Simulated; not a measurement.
Method: DFT PBE, scalar-relativistic, plane waves, PAW. All cells share a 420 eV cutoff and Γ-centred k meshes spaced about 0.3 Å⁻¹ or finer (0.25 for metals, 2π included). No spin polarisation.

All energies are static (0 K, no zero-point motion).

Two forms of BaZr2O3 were relaxed alike.

A.

```xyz
6
Lattice="2.1658 -6.4627 0.0000 2.1658 6.4627 0.0000 0.0000 0.0000 3.7088" Properties=species:S:1:pos:R:3 pbc="T T T"
Ba    0.0000    0.0000    1.8544
Zr    2.1658   -2.1286    0.0000
Zr    2.1658    2.1286    0.0000
O     2.1658    4.3044    0.0000
O     2.1658   -4.3044    0.0000
O     2.1658    0.0000    0.0000
```

B.

```xyz
6
Lattice="-2.0494 2.0494 6.3437 2.0494 -2.0494 6.3437 2.0494 2.0494 -6.3437" Properties=species:S:1:pos:R:3 pbc="T T T"
Ba    0.0000    0.0000    0.1337
Zr    0.0000    0.0000    9.0880
Zr    0.0000    0.0000    3.8783
O     0.0000    0.0000    5.8260
O     2.0494    0.0000    2.3679
O     0.0000    2.0494    2.3679
```

Problem. Which form is favoured at zero pressure, and by what margin per atom?

Solution. A is lower, by 53 meV/atom. A has space group Cmmm (No. 65), 17.3 Å³/atom and no gap on its mesh; B has space group I4mm (No. 107), 17.8 Å³/atom and no gap. Counting O atoms around Ba and Zr (those within 1.25 times the shortest such distance or 1.15 times the sum of covalent radii; a plus sign parts nearer from farther groups; a slash parts the counts of unlike sites), A has Ba 8, Zr 4 and B has Ba 8, Zr 4/1+4. In A, around Ba lie 8 O at 2.85 Å and 8 Zr at 3.56 Å; around Zr lie 4 O at 2.13–2.18 Å, 2 Zr at 3.09 Å and 4 Ba at 3.56 Å; around O on a site of symmetry m2m lie 3 Zr at 2.17–2.18 Å and 2 Ba at 2.85 Å; 1 more site not described. In B, Ba has 8 O at 2.97–3.03 Å and 10 Zr at 3.73–3.90 Å; Zr on its first site is surrounded by 4 O at 2.08 Å, 4 Zr at 3.11 Å, 1 O at 3.26 Å and 5 Ba at 3.73–3.90 Å; O on a site of symmetry 4mm is surrounded by 1 Zr at 1.95 Å and 4 Ba at 2.97 Å; 2 more sites not described. Both come from trial cells of a structure search, whose lowest cell (Cmcm, 17.9 Å³/atom) lies 25 meV/atom below the lower of the two.

Trial moments fell under 0.15 μB along the way in Cmmm and I4mm; another start might hold them. With atoms moved at random, A (by 25 meV/atom) fell into a lower structure. B had no clear such test and can be a saddle point. Some candidate types were left out of the draw beforehand, so a known form may be missing.

Wall times, where recorded: PBE single point (2 runs, 6 atoms), 20 to 40 s each on one thread; PBE cell relaxation (3 runs, 6 to 12 atoms), 68 s to 5.5 min each on 1 to 4 threads; PBE phonon run, 23 min on 3 threads. They ran on Arm Neoverse V2. Launch command of the longest: `dft run input.yaml --threads 3 --pin off --max-ram 7680MiB --backend cpu --events-out ev --progress --plain --runs-dir out`. Each time covers all that its run computed. The hosts were shared with other jobs. The program was a development build.
